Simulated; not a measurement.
Crystal: GdS.

```
Gd S
1.0
     3.34109    0.00000    0.00000
     0.00000    3.34109    0.00000
     0.00000    0.00000    3.34109
Gd S
1 1
Direct
  0.00000 0.00000 0.00000
  0.50000 0.50000 0.50000
```

The cell comes from a database or a generator and needn't be the stable form of this composition.

Program: an electronic-structure code. Alike in all runs: task single point; potentials or basis all-electron LAPW, scalar-relativistic; cell as given; k mesh 6 × 6 × 6; cutoff (eV) 193; smearing gaussian 0.05 eV; basis error allowed 0.001 eV/atom. Hardware: 2 threads of Arm Neoverse V2, with other jobs on the host.

**Question.** Order these runs on this cell by their wall time, lowest first.
A. level PBEsol+U; spin collinear, ferromagnetic start; U Gd f U = 8 eV
B. level PBEsol+U; spin collinear, ferromagnetic start; U Gd f U = 7 eV; fixed moment (μB) 4.0
C. level LDA+U; spin collinear, random start; U Gd f U = 2 eV

**Answer.** A (8.2 s), C (22 s), B (310 s).

Caveats: the k mesh is thin for a metal, which can move the energy by tens of meV per atom; the magnetic state may not be the lowest; an open f shell can end in a state above the lowest; U is the effective U less J, on atomic orbitals that reach past the spheres; a cell with one magnetic atom can't hold antiferromagnetic order, which such compounds often take (some runs); the total moment is fixed, so each spin has its own Fermi level (some runs).
